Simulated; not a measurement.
# PtSe2: the cell at several levels of theory

One table from this session's results is given with a row withheld; the runs are named, their logs left out.

The runs shown are made with an electronic-structure code. PAW datasets, plane waves, zero pressure. Spin-unpolarised throughout. Whether this structure exists isn't addressed.

**The structure to begin with**

In-plane lattice: a = 3.853 Å, b = 3.853 Å, γ = 120.0°; thickness between the outer nuclei 3.13 Å. Near Pt stand 6 Se at 2.72 Å; near Se stand 3 Pt at 2.72 Å.

The structure in full:

```cif
data_structure
_symmetry_space_group_name_H-M 'P 1'
_symmetry_Int_Tables_number 1
_cell_length_a 3.8527
_cell_length_b 3.8527
_cell_length_c 18.0000
_cell_angle_alpha 90.000
_cell_angle_beta 90.000
_cell_angle_gamma 120.000
_cell_volume 231.39
loop_
_atom_site_label
_atom_site_type_symbol
_atom_site_fract_x
_atom_site_fract_y
_atom_site_fract_z
_atom_site_occupancy
Pt1 Pt 0.00000 0.00000 0.50000 1
Se1 Se 0.33333 0.66667 0.58697 1
Se2 Se 0.66667 0.33333 0.41303 1
```
The sheet repeats along a and b alone.

Set-up of the first run:

input.yaml

```yaml
crystal:
  lattice:
    - [3.85274258, 0.0, 0.0]
    - [-1.92637129, 3.3365729485, 0.0]
    - [0.0, 0.0, 18.0]
  atoms:
    - { symbol: Pt, position: [0.0, 0.0, 0.5] }
    - { symbol: Se, position: [0.3333333333, 0.6666666667, 0.5869731013] }
    - { symbol: Se, position: [0.6666666667, 0.3333333333, 0.4130268987] }
  periodic: [true, true, false]
kpoints:
  mp_grid: { grid: [12, 12, 1] }
hamiltonian:
  xc: pbe
scf:
  occupations: { method: fermi_dirac, width: 0.02 }
relax:
  f_tol: 0.005
  cell: {}
```

Among the steps run: Relaxing with PBE; Relaxing with r2SCAN; Relaxing with PBEsol; Relaxing with LDA; HSE06: cell and atoms.

One of the session's tables, all rows but one given; the rest of the session is left out.

```
 level  a (Å)  area (Å²/atom)
   PBE      ?               ?
r2SCAN  3.703           3.958
PBEsol  3.700           3.952
   LDA  3.673           3.894
 HSE06  3.694           3.939
```

Q: Estimate the row for PBE from the others.

**Answer.** a (Å): 3.748; area (Å²/atom): 4.056. In the column «a (Å)» it is the highest.

In words: From the start to the first minimum the area moved by -5.4 %. The area runs from LDA (least) to PBE (most), a spread of 4.1 %, or 2.1 % in length if all axes shared it alike. The meshes differ: PBE 12×12×1, r2SCAN 12×12×1, PBEsol 12×12×1, LDA 12×12×1, HSE06 6×6×1.

To keep in mind: Warnings in the runs' records: band table not solved further, slab cell height set, xc potential rough in thin density.

Wall-clock times with 3 atoms in the input: PBEsol relaxation, 11 s; r2SCAN relaxation, 12 s; LDA relaxation, 13 s; PBE relaxation, 20 s; HSE06 relaxation, 2 min. They ran on one NVIDIA H100 GPU, with 2 threads of AMD EPYC 7R13 (Zen 3). This isn't a like-for-like benchmark. The hosts were shared with other jobs. The program was a development build.
